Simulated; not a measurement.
**AlPd: from a guess to a relaxed structure**

Aim: relax a trial structure of AlPd and see where it ends.

Program: an electronic-structure code. Level of theory: DFT PBE, scalar-relativistic, plane waves, PAW. These are calculated values, not measurements.

### 1 Starting point

It takes space group Fm-3m (No. 225, cubic). Conventional cell: a = 5.005 Å, b = 5.005 Å, c = 5.005 Å, α = 90.00°, β = 90.00°, γ = 90.00°. Al (site symmetry m-3m) is surrounded by 6 Pd at 2.50 Å. Pd (site symmetry m-3m) has 6 Al at 2.50 Å as nearest neighbours.

Coordinates:

```
Al Pd
1.0
     0.00000    2.50265    2.50265
     2.50265    0.00000    2.50265
     2.50265    2.50265    0.00000
Al Pd
1 1
Direct
  0.50000 0.50000 0.50000
  0.00000 0.00000 0.00000
```

Recipe of the guess: species swapped into a database cell of TePb (Fm-3m, No. 225), with Al on the Te sites and Pd on the Pb sites. The dimensions are guesses.

### 2 The guess as it stands, on a coarse mesh

Input file input.yaml:

```yaml
crystal:
  lattice:
    - [0.0, 2.50264953, 2.50264953]
    - [2.50264953, 0.0, 2.50264953]
    - [2.50264953, 2.50264953, 0.0]
  atoms:
    - { symbol: Al, position: [0.5, 0.5, 0.5] }
    - { symbol: Pd, position: [0.0, 0.0, 0.0] }
basis:
  ecutwfc: 420
kpoints:
  mp_grid: { grid: [6, 6, 6] }
hamiltonian:
  xc: pbe
scf:
  occupations: { method: gaussian, width: 0.1 }
  lower_state_search: "off"
output:
  forces: true
  stress: true
  eigenvalues: true
```

On the command line:

```
$ dft run input.yaml --threads 1 --pin off --max-ram 2560MiB --backend cpu --events-out ev --progress --plain --runs-dir out
```

Log, cut to the lines that bear on the results:

```text
Warning: RAYON_NUM_THREADS=1 ignored (pool sized by the plan → 1); use --threads N
[...]
Pseudopotentials: kind: paw
Pseudopotential: Al, paw, valence charge 3, recommended cutoff 420 eV (normal), Al.paw
Pseudopotential: Pd, paw, valence charge 18, recommended cutoff 420 eV (normal), Pd.paw
Functional definition: PBE
[...]
Crystal: 2 atoms, lattice volume = 31.349 Å³
Basis set: ecut = 420 eV, 609 PW (Γ), exchange–correlation on 48×48×48 points (8 copies of the dense FFT grid, shifted against one another)
Bands: 15, of which v1, the nominal top of the filled ones, is band 11 counted from 1 (10 counted from 0)
Symmetry: 48 space group operations
Space group: Fm-3m (ITA 225), of the structure as read, at distance tolerance 3.2e-5 Å
k-points: 16 of 216
[...]
SCF iter   1: F=—  HF=-7511.112157 eV  |F-HF|=—  |Δ(HF+E_count)|=         —  Δρ=1.43e-3  dr2=5.49e-4  ethr=1.77e-3  ⟨swp⟩=5.1  Hψ=1260  notcnv=0
[...]
SCF iter   6: F=-7511.112538 eV  HF=-7511.112538 eV  |F-HF|=4.55e-11  |Δ(HF+E_count)|=   2.96e-9  Δρ=8.59e-7  dr2=4.63e-11  ethr=1.63e-11  ⟨swp⟩=2.4  Hψ=797  notcnv=0
[...]
SCF converged after 6 iterations
Free energy (F): -7511.112538 eV
[...]
E sigma→0 (E₀):  -7511.109946 eV
Entropy (-TS):   -0.005184 eV (-2.592 meV/atom)
Fermi energy:    13.837880 eV
[...]
--- Forces (eV/Å), atoms counted from 1 ---
  atom   1  Al     0.00000000    -0.00000000     0.00000000
  atom   2  Pd    -0.00000000     0.00000000    -0.00000000
[...]
--- Stress (GPa, compression-positive) ---
        9.802451      -0.000000      -0.000000
       -0.000000       9.802451       0.000000
        0.000000      -0.000000       9.802451
  P = ⅓ Tr σ = 9.8025 GPa (98.025 kbar)
--- Band table (eV; the first three rows and the last of 16) ---
  k-point 0: bands = ["-71.2608", "-37.0146", "-37.0146", "-37.0146", "4.1235", "9.8839", "9.8839", "9.8839", "9.9506", "9.9506", "19.6432", "19.6432", "19.6432", "23.7744", "25.2109"]
[...]
```

It took 0.4 s on 1 thread of Intel Xeon 6975P-C (Granite Rapids), shared host; peak memory 0.33 GiB.

From the probe: pressure 9.8 GPa, largest force 0.00 eV/Å, gap on this mesh none (metal). A cheap, loose relaxation comes first.

### 3 A loose first relaxation

input.yaml: that of step 2 with these lines changed.

```diff
@@ -21 +21,6 @@
   eigenvalues: true
+relax:
+  adjacent_minimum: "off"
+  f_tol: 0.04
+  max_steps: 70
+  cell: { stress_tol: 0.4 }
```

On the command line:

```
$ dft run input.yaml --threads 1 --pin off --max-ram 2560MiB --backend cpu --events-out ev --progress --plain --runs-dir out
```

Log, cut to the lines that bear on the results:

```text
Warning: RAYON_NUM_THREADS=1 ignored (pool sized by the plan → 1); use --threads N
[...]
[... 4 set-up lines as earlier in the session ...]
[...]
Crystal: 2 atoms, lattice volume = 31.349 Å³
Basis set: ecut = 420 eV, 609 PW (Γ), exchange–correlation on 48×48×48 points (8 copies of the dense FFT grid, shifted against one another)
Bands: 15, of which v1, the nominal top of the filled ones, is band 11 counted from 1 (10 counted from 0)
[... 2 set-up lines as earlier in the session ...]
k-points: 16 of 216
[...]
SCF iter   1: F=—  HF=-7511.112157 eV  |F-HF|=—  |Δ(HF+E_count)|=         —  Δρ=1.43e-3  dr2=5.49e-4  ethr=1.77e-3  ⟨swp⟩=5.1  Hψ=1260  notcnv=0
[...]
--- Stress (GPa, compression-positive) ---
        0.092645       0.000000       0.000000
        0.000000       0.092645       0.000000
        0.000000      -0.000000       0.092645
  P = ⅓ Tr σ = 0.0926 GPa (0.926 kbar)
--- Band table (eV; the first three rows and the last of 16) ---
  k-point 0: bands = ["-72.3355", "-38.0832", "-38.0832", "-38.0832", "3.3392", "8.9266", "8.9266", "8.9266", "8.9635", "8.9635", "18.0201", "18.0201", "18.0201", "22.4684", "23.4954"]
[...]
--- Relaxed structure (3 steps of the walk, 3 accepted, 1 SCFs on fresh bases) ---
  F+E_penalty+E_count = -7511.18174234 eV   max|allowed force component| = 3.123e-31 eV/Å   (the final SCF, on the basis selected at the relaxed cell)
  cell:  # Å, volume = 33.7494 Å³
    - [-1.095504987072552e-33, 2.564948257160539, 2.564948257160539]
    - [2.564948257160539, 4.7132191304284215e-34, 2.564948257160539]
    - [2.564948257160539, 2.564948257160539, -3.1846075205597437e-34]
  atoms:
    - { symbol: Al, position: [0.5, 0.5, 0.5] }
    - { symbol: Pd, position: [-4.8097274540952196e-36, 4.008106211743466e-37, 5.210538075269686e-36] }
```

Wall time 1.6 s (1 thread of Intel Xeon 6975P-C (Granite Rapids), shared host); peak memory 0.34 GiB.

Step by step:

| step | E - E(step 1) (eV/cell) | largest force component (eV/Å) | pressure (GPa) | volume (Å³) |
| --- | --- | --- | --- | --- |
| 1 | 0.0000 | 0.0000 | 9.80 | 31.35 |
| 2 | -0.0679 | 0.0000 | 0.67 | 33.57 |
| 3 | -0.0682 | 0.0000 | 0.08 | 33.75 |
| 4 | -0.0692 | 0.0000 | 0.09 | 33.75 |

Step 1 is the start. Step 4 repeats the geometry before it on a plane-wave basis chosen anew for that cell, so its energy need not be comparable with the rows above.

Lengths and angles in the start's conventional setting:

|  | before | after | change |
| --- | --- | --- | --- |
| a (Å) | 5.005 | 5.130 | +2.5 % |
| b (Å) | 5.005 | 5.130 | +2.5 % |
| c (Å) | 5.005 | 5.130 | +2.5 % |
| volume (Å³/atom) | 15.67 | 16.87 | +7.7 % |
| shortest distance (Å) | 2.503 | 2.565 | +2.5 % |
| space group (0.01 Å) | Fm-3m | Fm-3m | same |

Forces and stress were held to the start's 48 operations: a distortion of lower symmetry was not tested.

### 4 Spin check on a coarse mesh

Input file input.yaml:

```yaml
crystal:
  lattice:
    - [0.0, 2.5649482572, 2.5649482572]
    - [2.5649482572, 0.0, 2.5649482572]
    - [2.5649482572, 2.5649482572, 0.0]
  atoms:
    - { symbol: Al, position: [0.5, 0.5, 0.5] }
    - { symbol: Pd, position: [0.0, 0.0, 0.0], spin: 1.0 }
basis:
  ecutwfc: 420
kpoints:
  mp_grid: { grid: [6, 6, 6] }
hamiltonian:
  xc: pbe
scf:
  occupations: { method: gaussian, width: 0.1 }
  lower_state_search: "off"
output:
  forces: true
  stress: true
  eigenvalues: true
  populations: true
magnetization:
  spin_polarized: true
```

On the command line:

```
$ dft run input.yaml --threads 1 --pin off --max-ram 2560MiB --backend cpu --events-out ev --progress --plain --runs-dir out
```

Log, cut to the lines that bear on the results:

```text
[...]
SCF converged after 14 iterations
Magnetization: -0.0000 μB (10.5000 up, 10.5000 down)
Absolute magnetization: 0.0000 μB (∫|ρ↑−ρ↓|, with the PAW one-centre terms)
Spin contamination: 0.0000 ħ² per cell (⟨S²⟩ above its minimum at these occupations)
Per-site moments (μB) at R_I (Å): [(-1.9710130095377612e-6, 1.058041156095), (6.567909911295139e-7, 1.058041156095)]
Free energy (F): -7511.181742 eV
[...]
E sigma→0 (E₀):  -7511.179031 eV
Entropy (-TS):   -0.005423 eV (-2.712 meV/atom)
Fermi energy:    12.534734 eV
[...]
--- Forces (eV/Å), atoms counted from 1 ---
  atom   1  Al     0.00000000    -0.00000000    -0.00000000
  atom   2  Pd    -0.00000000     0.00000000    -0.00000000
[...]
--- Stress (GPa, compression-positive) ---
        0.092663       0.000000      -0.000000
        0.000000       0.092663      -0.000000
       -0.000000       0.000000       0.092663
  P = ⅓ Tr σ = 0.0927 GPa (0.927 kbar)
--- Band table (eV; the first three rows and the last of 32) ---
  k-point 0 ↑: bands = ["-72.3355", "-38.0832", "-38.0832", "-38.0832", "3.3392", "8.9266", "8.9266", "8.9266", "8.9635", "8.9635", "18.0201", "18.0201", "18.0201", "22.4684", "23.4954"]
[...]
--- Löwdin populations: 2 sites ---
  site symbol       q [e]    m [muB]
     0     Al      3.4685    -0.0000
     1     Pd     17.3967     0.0000
  spilling = 0.006418 (of n_electrons = 21.000000)
```

Run time: 1.1 s. Hardware: 1 thread of Intel Xeon 6975P-C (Granite Rapids), shared host; peak memory 0.33 GiB.

Per atom:

```csv
atom,Löwdin electrons
Al1,3.47
Pd2,17.40
```

The same cell is solved with trial moments on Pd. The largest site moment that stays is 0.00 μB and the cell's total 0.00 μB. The workflow keeps spin only above 0.25 μB on a site, so the next run goes without spin.

### 5 Relaxation on the finer mesh

The end of the coarse run is made exact in the group found at a tolerance of 0.06 Å and reduced to its primitive cell.

Input file input.yaml:

```yaml
crystal:
  lattice:
    - [0.0, 2.5649482572, 2.5649482572]
    - [2.5649482572, 0.0, 2.5649482572]
    - [2.5649482572, 2.5649482572, 0.0]
  atoms:
    - { symbol: Al, position: [0.5, 0.5, 0.5] }
    - { symbol: Pd, position: [0.0, 0.0, 0.0] }
basis:
  ecutwfc: 420
kpoints:
  mp_grid: { grid: [18, 18, 18] }
hamiltonian:
  xc: pbe
scf:
  occupations: { method: gaussian, width: 0.1 }
output:
  forces: true
  stress: true
  eigenvalues: true
  write_density: true
  write_potential: true
  elf: true
  volumetric_format: npy
relax:
  adjacent_minimum: "off"
  f_tol: 0.01
  max_steps: 80
  cell: { stress_tol: 0.05 }
```

On the command line:

```
$ dft run input.yaml --threads 1 --pin off --max-ram 2560MiB --backend cpu --events-out ev --progress --plain --runs-dir out
```

Log:

```text
Warning: RAYON_NUM_THREADS=1 ignored (pool sized by the plan → 1); use --threads N
Engine: dft, x86_64-unknown-linux-gnu
[... 4 set-up lines as earlier in the session ...]
  parameter kappa = 0.804
  parameter beta = 0.06672455060314922
  exchange = pbe_x(kappa = kappa, mu = beta*pi^2/3)
  correlation = pbe_c(beta = beta)
Crystal: 2 atoms, lattice volume = 33.749 Å³
Basis set: ecut = 420 eV, 645 PW (Γ), exchange–correlation on 50×50×50 points (8 copies of the dense FFT grid, shifted against one another)
Bands: 15, of which v1, the nominal top of the filled ones, is band 11 counted from 1 (10 counted from 0)
[... 2 set-up lines as earlier in the session ...]
k-points: 195 of 5832
Non-local potential: Al, projectors of the file, l = 0: 2, l = 1: 2, l = 2: 1
Non-local potential: Pd, projectors of the file, l = 0: 2, l = 1: 2, l = 2: 2, l = 3: 1
PAW form: soft (Blöchl's): semilocal exchange-correlation on the pseudo side does not see the compensation charge
PAW one-centre angular grid: Al, 110 points (default); XC on 64 Gauss nodes
PAW one-centre angular grid: Pd, 590 points (default); XC on 64 Gauss nodes
Initial density: superposition of atomic densities (neutral atoms: chi_scale 0, normalization atom), corrected by the library's trained network
Initial wavefunctions: pseudopotential atomic-orbital guess
Functional: x = pbe(κ = 0.804, μ = 0.2195149727645171), c = pbe(β = 0.06672455060314922)
SCF iter   1: F=—  HF=-7511.197506 eV  |F-HF|=—  |Δ(HF+E_count)|=         —  Δρ=1.36e-3  dr2=3.06e-4  ethr=1.77e-3  ⟨swp⟩=5.0  Hψ=15091  notcnv=0
preconditioner: auto → Kerker (q_TF=auto, 2.521 Å⁻¹)  [metal: Δε(μ)=0.002 eV  Ē_g=9.209 eV  σ=0.100 eV  W_gap=0.01  n_scr=14 (ndim 8)  ℏωp=23.0 eV  f_vac=0.000  D(μ)=0.59/eV (n_scr^D=0)]
SCF iter   2: F=—  HF=-7511.198008 eV  |F-HF|=—  |Δ(HF+E_count)|=   5.02e-4  Δρ=6.44e-4  dr2=7.41e-5  ethr=1.46e-6  ⟨swp⟩=2.0  Hψ=6384  notcnv=0
SCF iter   3: F=—  HF=-7511.198031 eV  |F-HF|=—  |Δ(HF+E_count)|=   2.26e-5  Δρ=3.39e-4  dr2=1.96e-5  ethr=3.53e-7  ⟨swp⟩=1.0  Hψ=2841  notcnv=0
SCF iter   4: F=—  HF=-7511.198041 eV  |F-HF|=—  |Δ(HF+E_count)|=   9.76e-6  Δρ=8.16e-5  dr2=1.61e-6  ethr=9.35e-8  ⟨swp⟩=2.0  Hψ=3595  notcnv=0
iter 5 did not close the SCF: its close was put off for the readings that it lacked (scf_convergence_deferred on its scf_iter line)
SCF iter   5: F=-7511.198041 eV  HF=-7511.198041 eV  |F-HF|=1.61e-8  |Δ(HF+E_count)|=   7.70e-8  Δρ=9.33e-6  dr2=3.19e-8  ethr=7.66e-9  ⟨swp⟩=2.7  Hψ=4072  notcnv=0
SCF iter   6: F=-7511.198041 eV  HF=-7511.198041 eV  |F-HF|=1.71e-10  |Δ(HF+E_count)|=   1.02e-8  Δρ=1.21e-6  dr2=4.75e-10  ethr=1.52e-10  ⟨swp⟩=5.8  Hψ=15175  notcnv=0
SCF 1 converged in 6 iterations: F = -7511.198041 eV  dr2 = 4.75e-10
relax step   1: F+E_penalty+E_count = -7511.19804071 eV  Δ(F+E_penalty+E_count) = +0.000e0 eV  max|allowed force component| = 5.128e-30 eV/Å  Δτ_max = 0.0000 Å  P = -0.025 GPa  Ω = 33.749 Å³  (6 SCF iters, dr2 threshold 1.00e-7 eV, accepted)
Initial density: handed on by an earlier stage of this run
Initial wavefunctions: pseudopotential atomic-orbital guess (no wavefunctions were taken with the density)
iter 1 solved again at ethr=7.63e-9 eV; its pass at ethr=3.10e-3 eV (dr2=1.60e-6 eV) is discarded
SCF iter   1: F=—  HF=-7511.198050 eV  |F-HF|=—  |Δ(HF+E_count)|=         —  Δρ=1.33e-6  dr2=5.18e-10  ethr=7.63e-9  ⟨swp⟩=3.1  Hψ=23060  notcnv=0
preconditioner: auto → Kerker (q_TF=auto, 2.521 Å⁻¹)  [metal: Δε(μ)=0.052 eV  Ē_g=9.209 eV  σ=0.100 eV  W_gap=0.27  n_scr=14 (ndim 8)  ℏωp=23.0 eV  f_vac=0.000  D(μ)=0.60/eV (n_scr^D=0)]
SCF iter   2: F=—  HF=-7511.198041 eV  |F-HF|=—  |Δ(HF+E_count)|=   9.65e-6  Δρ=8.42e-7  dr2=2.55e-10  ethr=2.47e-12  ⟨swp⟩=2.4  Hψ=5102  notcnv=0
SCF iter   3: F=—  HF=-7511.198041 eV  |F-HF|=—  |Δ(HF+E_count)|=  4.55e-11  Δρ=4.46e-7  dr2=7.58e-11  ethr=1.21e-12  ⟨swp⟩=2.0  Hψ=3871  notcnv=0
SCF iter   4: F=-7511.198041 eV  HF=-7511.198041 eV  |F-HF|=1.82e-12  |Δ(HF+E_count)|=  2.91e-11  Δρ=1.59e-7  dr2=3.13e-12  ethr=1.00e-12  ⟨swp⟩=3.7  Hψ=12001  notcnv=0
SCF 2 converged in 4 iterations: F = -7511.198041 eV  dr2 = 3.13e-12
relax step   2: F+E_penalty+E_count = -7511.19804071 eV  Δ(F+E_penalty+E_count) = -5.639e-11 eV  max|allowed force component| = 4.207e-30 eV/Å  Δτ_max = 0.0000 Å  P = -0.025 GPa  Ω = 33.749 Å³  stress off target by 2.52e-2 GPa  SCF on the basis re-selected at this cell (its energy is not comparable with the rows above)  (4 SCF iters)
basis re-selected at this cell: Δ(F+E_penalty+E_count) = -5.639e-11 eV, ΔP = -0.000 GPa vs the last step (what re-selecting the basis moved, of the pressure what is left beyond the Pulay correction that the steps carried, after the strain that the cell walked since its last selection, with what the two solves' SCF thresholds leave and, on support functions, any second-order correction that the steps lacked; it is no measure of the basis error at this ecutwfc). This SCF's stress stands 2.52e-2 GPa from its target on what of the cell is left free (relax.cell.stress_tol is 5.00e-2 GPa) and its largest allowed force component is 4.21e-30 eV/Å (relax.f_tol is 1.00e-2 eV/Å): within both
SCF converged after 4 iterations
Free energy (F): -7511.198041 eV
Harris-Foulkes:  -7511.198041 eV  (|F-HF|=1.82e-12)
Internal energy: -7511.195057 eV  (E = F + TS)
E sigma→0 (E₀):  -7511.196549 eV
Entropy (-TS):   -0.002984 eV (-1.492 meV/atom)
Fermi energy:    12.560614 eV
--- Per-component energies (eV) ---
  E_band       = -259.526673
  E_kinetic    = 538.775134
  E_local      = -2634.011401  (includes V_loc(G=0)·N_el)
  E_nonlocal   = 226.707238
  E_hartree    = 1092.446825
  E_xc         = -208.878159
  E_vxc        = -241.159950  (∫ρ·V_xc dr)
  E_paw        = -4218.244871  (= ΣΔE_a)
  E_vpaw       = -334.731550  (= ΣTr[D̂ρ^β])
  E_aug_tail   = 0.000227  (compensation charges beyond the density's cutoff)
  E_ewald      = -2307.990048
  E_smearing   = -0.002984  (= −TS)
  E_closure    = -0.000000  (closes the sum)
  Σ components = -7511.198041   (vs F -7511.198041, Δ=0.00e0)
--- Forces (eV/Å), atoms counted from 1 ---
  atom   1  Al     0.00000000    -0.00000000    -0.00000000
  atom   2  Pd    -0.00000000     0.00000000    -0.00000000
  max |Σ_I F_I| component: 3.48e-30 eV/Å
--- Stress (GPa, compression-positive) ---
       -0.025232      -0.000000      -0.000000
        0.000000      -0.025232      -0.000000
       -0.000000      -0.000000      -0.025232
  P = ⅓ Tr σ = -0.0252 GPa (-0.252 kbar)
--- Band table (eV; the first three rows and the last of 195) ---
  k-point 0: bands = ["-72.3706", "-38.1162", "-38.1162", "-38.1162", "3.3408", "8.9045", "8.9045", "8.9045", "8.9419", "8.9419", "18.0251", "18.0251", "18.0251", "22.4713", "23.4915"]
  k-point 1: bands = ["-72.3706", "-38.1167", "-38.1163", "-38.1163", "3.3973", "8.8854", "8.9063", "8.9063", "8.9424", "8.9424", "17.7481", "18.0637", "18.0637", "22.1413", "23.4847"]
  k-point 2: bands = ["-72.3705", "-38.1182", "-38.1166", "-38.1166", "3.5661", "8.8298", "8.8526", "8.8526", "9.0045", "9.0045", "17.0172", "18.1729", "18.1729", "21.6500", "23.4149"]
  k-point 194: bands = ["-72.3696", "-38.1280", "-38.1264", "-38.1231", "6.6331", "8.3299", "8.4983", "8.6717", "10.0501", "11.9761", "12.0821", "12.5617", "13.2253", "22.2743", "22.4549"]
--- Relaxed structure (1 steps of the walk, 1 accepted, 1 SCFs on fresh bases) ---
  F+E_penalty+E_count = -7511.19804071 eV   max|allowed force component| = 4.207e-30 eV/Å   (the final SCF, on the basis selected at the relaxed cell)
  cell:  # Å, volume = 33.7494 Å³
    - [0.0, 2.5649482572, 2.5649482572]
    - [2.5649482572, 0.0, 2.5649482572]
    - [2.5649482572, 2.5649482572, 0.0]
  atoms:
    - { symbol: Al, position: [0.49999999999999994, 0.49999999999999994, 0.49999999999999994] }
    - { symbol: Pd, position: [0.0, 0.0, 0.0] }
```

It took 5.7 s on 1 thread of Intel Xeon 6975P-C (Granite Rapids), shared host; peak memory 0.45 GiB.

The steps of the relaxation:

| step | E - E(step 1) (eV/cell) | largest force component (eV/Å) | pressure (GPa) | volume (Å³) |
| --- | --- | --- | --- | --- |
| 1 | 0.0000 | 0.0000 | -0.03 | 33.75 |
| 2 | 0.0000 | 0.0000 | -0.03 | 33.75 |

Step 1 is the start. Step 2 repeats the geometry before it on a plane-wave basis chosen anew for that cell, so its energy need not be comparable with the rows above.

Lengths and angles in the start's conventional setting:

|  | before | after | change |
| --- | --- | --- | --- |
| a (Å) | 5.130 | 5.130 | 0.0 % |
| b (Å) | 5.130 | 5.130 | 0.0 % |
| c (Å) | 5.130 | 5.130 | 0.0 % |
| volume (Å³/atom) | 16.87 | 16.87 | 0.0 % |
| shortest distance (Å) | 2.565 | 2.565 | 0.0 % |
| space group (0.01 Å) | Fm-3m | Fm-3m | same |

The run keeps the 48 symmetry operations of the start, so it could not have lowered the symmetry.

The maps below are laid out on this run's own conventional cell (a, b, c = 5.130, 5.130, 5.130 Å).

Density in a lattice plane of the grid's cell (edges 5.13 and 5.13 Å, at 0.000 of the third edge), which holds Al and Pd.

Ten even steps from '0' (0.07 e/Å³) to '9' (13.95 e/Å³):
```
885200000000000000000258
543100000000000000000134
110000000000000000000001
000000000000000000000000
000000000000000000000000
000000000000000000000000
000000000001110000000000
000000000134543100000000
000000000258885200000000
000000001369996310000000
000000000258885200000000
000000000134543100000000
000000000001110000000000
000000000000000000000000
000000000000000000000000
000000000000000000000000
110000000000000000000001
543100000000000000000134
885200000000000000000258
996310000000000000001369
```
Columns run along the first of these edges and rows up along the second, over one cell in 24 and 20 even steps from the bottom left corner. Atoms in the plane (fractional): Al at (0.00, 0.50), Al at (0.50, 0.00), Pd at (0.00, 0.00), Pd at (0.50, 0.50).

ELF in the same plane.

Ten even steps from ' ' (0.05) to '@' (0.58):
```
++##%%%%**==**@@@@==  ..::    ==@@@@**==**%%%%##
%%%%%%##++==++%%%%**--..  ..--**%%%%++==++##%%%%
####**==----++**%%%%%%%%##%%%%%%%%**++----==**##
======------==++**##%%@@@@@@%%##**++==------====
******++==========++**********++==========++****
@@@@%%##**++==------==========------==++**##%%@@
##%%%%%%%%**++----==**######**==----++**%%%%%%%%
  ..--**%%%%++==++##%%%%%%%%%%##++==++%%%%**--..
::..  ==@@@@**==**%%%%##++##%%%%**==**@@@@==    
==--  --@@@@**==**%%##++--++##%%**==**@@@@--  --
::    ==@@@@**==**%%%%##++##%%%%**==**@@@@==  ..
  ..--**%%%%++==++##%%%%%%%%%%##++==++%%%%**--..
##%%%%%%%%**++----==**######**==----++**%%%%%%%%
@@@@%%##**++==------==========------==++**##%%@@
******++==========++**********++==========++****
======------==++**##%%@@@@@@%%##**++==------====
####**==----++**%%%%%%%%##%%%%%%%%**++----==**##
%%%%%%##++==++%%%%**--..  ..--**%%%%++==++##%%%%
++##%%%%**==**@@@@==    ::..  ==@@@@**==**%%%%##
--++##%%**==**@@@@--  --==--  --@@@@**==**%%##++
```
Columns run along the first of these edges and rows up along the second, over one cell in 24 and 20 even steps from the bottom left corner. Atoms in the plane (fractional): Al at (0.00, 0.50), Al at (0.50, 0.00), Pd at (0.00, 0.00), Pd at (0.50, 0.50).

Both are smooth fields of the valence electrons: close to the nuclei they are not physical.

Outside the cores ELF peaks at 0.60 on the Al–Pd line, 1.0 Å from Al.

### 6 Results

| quantity | value |
| --- | --- |
| symmetry at the end (tolerance 0.05 Å) | space group Fm-3m (No. 225) |
| conventional cell | a = 5.130 Å, b = 5.130 Å, c = 5.130 Å, α = 90.00°, β = 90.00°, γ = 90.00° |
| volume | 16.87 Å³/atom |
| energy over the elements | -0.42 eV/atom |
| gap on the mesh | none (metal) |

**Reading.** The space group Fm-3m (No. 225) is kept, and the volume per atom grows by 7.7 % from the first guess. It lies below the elements, which doesn't yet make it stable: competing phases were not computed in this session. No finished test with a distortion of lower symmetry is shown, so the end may be a saddle point. Other magnetic orders were not searched.
